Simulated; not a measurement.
## TiC: modes against the lattice constant

Level of theory: DFT PBE, scalar-relativistic, plane waves, PAW. Settings: 420 eV plane-wave cutoff, Γ-centred 18×18×18 mesh, Fermi-Dirac smearing of 0.15 eV. No spin polarisation. Phonons by linear response, acoustic sum rule imposed.

The cell is fixed (symmetry leaves no force on the atoms) and stands under 39.9 GPa:
Space group Fm-3m (No. 225). a = 4.157 Å, b = 4.157 Å, c = 4.157 Å, α = 90.00°, β = 90.00°, γ = 90.00°
```
atom site symmetry x y z
  Ti    4a m-3m  0.0000  0.0000  0.0000
   C    4b m-3m  0.5000  0.0000  0.0000
```

The cell is the ideal cubic rocksalt prototype. In a metal, frequencies and elastic constants depend on the k mesh and the smearing, soft modes and shear constants most.

Task: How do the optical zone-centre modes (counted from the lowest optical one, degenerate ones once; i marks imaginary ones) of this metal change over a = 4.157, 4.332 and 4.403 Å (k meshes 18×18×18, 12×12×12, 16×16×16)?

Result:
```tsv
a (Å)	4.157	4.332	4.403
pressure (GPa)	39.9	0.3	-10.8
mode 1 (cm⁻¹)	638	514	466
```

Time and hardware: 3 timed runs behind this (PBE phonon) needed 3.6 to 52 s of wall time each, on 1 to 4 threads of virtual AMD Turin (Zen 5), where recorded. Some hosts were shared, so the times are rough. The program was a development build.
